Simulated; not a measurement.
A generator proposed this cell of GeF2.

```
Ge F
1.0
     3.67200    0.00000    0.00000
     0.00000    3.67200    0.00000
     0.00000    0.00000    7.34400
Ge F
2 4
Cartesian
  0.0000 0.0000 0.0000
  0.0000 0.0000 3.6720
  1.8360 0.0000 0.0000
  0.0000 1.8360 3.6720
  0.0000 0.0000 1.8360
  0.0000 0.0000 5.5080
```

Theory: DFT PBE, scalar-relativistic, plane waves, PAW. Settings: cutoff 420 eV, Γ-centred mesh 6×6×4 on the computed 6-atom cell, Gaussian smearing of 0.10 eV; no spin polarisation.

The zero of energy is the elements' standard structures at the same level (F₂ as a molecule); no fitted shifts are applied.

Question: What does a single point on this coarse mesh give?

Answer: The pressure is 26.6 GPa (the mean over three directions, positive in compression), the largest force is 0.00 eV/Å (symmetry fixes the atoms), and the energy is −1.25 eV/atom against the elements. The shortest distance is 1.84 Å.

Question: Is it a good guess?

Answer: A rough one: relaxing gains about 0.51 eV/atom in 15 ionic steps and ends at −1.764 eV/atom on the finer mesh. The symmetry stays P4_2/mmc (No. 131). The volume per atom grows by 49.6 %, from 16.5 to 24.7 Å³. The shortest distance goes from 1.84 Å (Ge–F) to 2.10 Å (Ge–F). Conventional cell: a = 4.203 Å, c = 8.385 Å. Around Ge lie 4 F at 2.10 Å; F on a site of symmetry mmm has 2 Ge at 2.10 Å; around F on a site of symmetry -4m2 lie 2 Ge at 2.10 Å.

The last run used an 8×8×4 mesh (in the run's order of axes) for its 6-atom cell and Gaussian smearing of 0.01 eV. The relaxation can't lower the symmetry of the start, and the grade says only how near the guess is to its own end. A structure relaxed within its symmetry needn't be a true minimum.

Wall-clock times with 6 atoms in the input, where recorded: PBE single point, 3.6 s; PBE cell relaxation (2 runs), 38 to 59 s each. They ran on one thread of Intel Xeon Platinum 8375C (Ice Lake). Launch command: `dft run input.yaml --threads 1 --pin off --max-ram 2048MiB --backend cpu --events-out ev --progress --plain --runs-dir out`. Each time covers all that its run computed. The hosts were shared, so the times are rough. The program was a development build.
